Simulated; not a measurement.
## Structure relaxation of Zr3F

Level of theory: DFT PBE, scalar-relativistic, plane waves, PAW. Cutoff 420 eV, Γ-centred k mesh, Gaussian smearing, no spin polarisation in the final step.

Zr3F was placed on the anti-AlF3 structure type (R-3c, No. 167), with F in place of Al, Zr in place of F, at a guessed volume.

```
Zr F
1.0
     2.81296    1.62406    4.73388
    -2.81296    1.62406    4.73388
     0.00000   -3.24812    4.73388
Zr F
6 2
Direct
  0.17750 0.32250 0.75000
  0.75000 0.17750 0.32250
  0.32250 0.75000 0.17750
  0.82250 0.67750 0.25000
  0.25000 0.82250 0.67750
  0.67750 0.25000 0.82250
  0.50000 0.50000 0.50000
  0.00000 0.00000 0.00000
```

Cell and atoms relax at zero pressure; the relaxation can't lower the symmetry of the start. After a coarse first stage the cell is made exact in the group found at 0.06 Å.

Energies over the elements count from the elements' standard structures at the same level (F₂ as a molecule), with no empirical corrections.

**Question.** What does it relax into?

**Answer.** It keeps R-3c (No. 167), but not the shape of the type it started on. Conventional cell: a = 5.757 Å, c = 15.861 Å. Zr has 2 F at 2.37 Å; F is coordinated by 6 Zr at 2.37 Å.

```
Zr F
1.0
     2.87845    1.66187    5.28697
    -2.87845    1.66187    5.28697
     0.00000   -3.32374    5.28697
Zr F
6 2
Direct
  0.06868 0.43132 0.75000
  0.75000 0.06868 0.43132
  0.43132 0.75000 0.06868
  0.93132 0.56868 0.25000
  0.25000 0.93132 0.56868
  0.56868 0.25000 0.93132
  0.50000 0.50000 0.50000
  0.00000 0.00000 0.00000
```

**Question.** What are its volume, energy, density and gap?

**Answer.** The volume per atom is 18.97 Å³ and the density is 6.41 g/cm³. The energy over the elements is -0.87 eV/atom and the gap on the 12×12×12 mesh is 0 eV (a metal).

The final run used a 12×12×12 mesh on its 8-atom cell and 0.10 eV smearing. The k mesh leaves about 4 meV/atom of noise in metals. Symmetry constrained the relaxation, so the result can be a saddle point. The steps took about 9 core-minutes in all.